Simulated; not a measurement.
## Si$_{2}$Bi$_{2}$Se (Cmc2_1) at 2 levels of theory

One geometry, relaxed with PBE; plane waves with PAW potentials, scalar-relativistic. No spin polarisation. Gaps are the least over mesh and band path; pressure is positive in compression.

```
Si Bi Se
1.0
     6.07419   -3.66742    0.00000
     6.07419    3.66742    0.00000
     0.00000    0.00000    7.00914
Si Bi Se
4 4 2
Direct
  0.99273 0.69352 0.28223
  0.30648 0.00727 0.28223
  0.00727 0.30648 0.78223
  0.69352 0.99273 0.78223
  0.64774 0.06205 0.17014
  0.93795 0.35226 0.17014
  0.35226 0.93795 0.67014
  0.06205 0.64774 0.67014
  0.29583 0.70417 0.15766
  0.70417 0.29583 0.65766
```

```
level  cutoff (eV)  k mesh  gap (eV)  pressure (GPa)
  PBE          420   6×6×6      0.08             0.0
```

**Question.** What comes out on the same cell with r2SCAN?

**Answer.**
```json
{"level": "r2SCAN", "cutoff (eV)": "500", "k mesh": "6×6×6", "gap (eV)": "0.25", "pressure (GPa)": "-1.2"}
```

Spin-orbit coupling matters for the bands of heavy elements and is left out.

The cell was found from a proposed guess, not taken from experiment.

Wall-clock times with 10 atoms in the input, where recorded: PBE cell relaxation (2 runs), 32 s to 3.5 min each; PBE single point, 6 min; r2SCAN single point, 8.8 min. They ran on one thread of AMD EPYC 9R45 (Zen 5). The times give a sense of scale, and aren't a controlled comparison. The hosts were shared, and the program was a development build.
